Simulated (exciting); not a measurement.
A run of exciting sodium is set up as follows.

The input input.xml:

```xml
<input>
  <title>CuPb</title>
  <structure speciespath="./" tshift="false">
    <crystal scale="1">
      <basevect>6.641797582331 0.000000000000 0.000000000000</basevect>
      <basevect>-3.320898791165 5.751965442363 0.000000000000</basevect>
      <basevect>0.000000000000 0.000000000000 6.480062027139</basevect>
    </crystal>
    <species speciesfile="Cu.xml" rmt="2">
      <atom coord="0.333333330000 0.666666670000 0.000000000000"/>
    </species>
    <species speciesfile="Pb.xml" rmt="2.3">
      <atom coord="0.666666670000 0.333333330000 0.500000000000"/>
    </species>
  </structure>
  <groundstate do="fromscratch" ngridk="9 9 8" rgkmax="9" gmaxvr="14" lmaxapw="10" lmaxmat="10" lmaxvr="8" xctype="GGA_PBE" stype="Fermi Dirac" swidth="0.00183747" nempty="14" ValenceRelativity="iora*" epsengy="1e-05" epspot="1e-05" maxscl="60" tforce="true" outputlevel="normal"/>
</input>
```

Potentials or basis: all-electron LAPW+lo, shipped species files, valence relativity iora*.

Run with:

```sh
$ OMP_NUM_THREADS=1 exciting_smp
```

(1) Estimate the band gap on the k mesh.

## Answers

(1) none (metal or under the smearing width).

The PBE single point behind this (2 atoms in its input) took 4.8 min on one thread of Arm Neoverse V2. The host was shared, so the time is rough.
